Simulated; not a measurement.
Method: DFT PBE, scalar-relativistic, plane waves, PAW. Settings: cutoff 420 eV, Γ-centred meshes spaced at most about 0.3 Å⁻¹, and about 0.25 Å⁻¹ or finer for metals (2π included), Gaussian smearing. No spin polarisation.

These are static total energies at zero pressure.

Question: Order these relaxed structures of Ga₂SbN₃ by energy, lowest first, with the energy over the lowest of them.
A. Space group Imm2 (No. 44), orthorhombic, a = 3.257 Å, b = 10.685 Å, c = 4.760 Å. Ga has 4 N at 1.95–2.06 Å; Sb has 2 N at 2.25 Å and 2 N at 2.39 Å; N on a site of symmetry mm2 is surrounded by 2 Ga at 2.06 Å and 2 Sb at 2.25 Å; N on a site of symmetry m is surrounded by 3 Ga at 1.95–1.96 Å and 1 Sb at 2.39 Å.
B. Space group Cmc2_1 (No. 36), orthorhombic, a = 10.384 Å, b = 5.776 Å, c = 5.551 Å. Ga has 4 N at 1.94–2.04 Å; around Sb lie 4 N at 2.22–2.31 Å; N on a site of symmetry 1 is surrounded by 3 Ga at 1.94–1.96 Å and 1 Sb at 2.31 Å; N on a site of symmetry m is surrounded by 2 Ga at 2.04 Å and 2 Sb at 2.22–2.27 Å.

Answer: B (0 meV/atom), A (93 meV/atom). Counting N atoms around Ga and Sb (those within 1.25 times the shortest such distance or 1.15 times the sum of covalent radii, 1.27 where that leaves under three): B has Ga 4, Sb 4; A has Ga 4, Sb 4. Both come from invented guesses. Even the lowest of the cells shown lies +0.04 eV/atom against the elements.

Spin–orbit coupling, which can matter for Sb, is left out. Cells relaxed within their symmetry can be saddle points. Some structure types and database cells were kept out of the candidates from the start, so a known form may be missing.
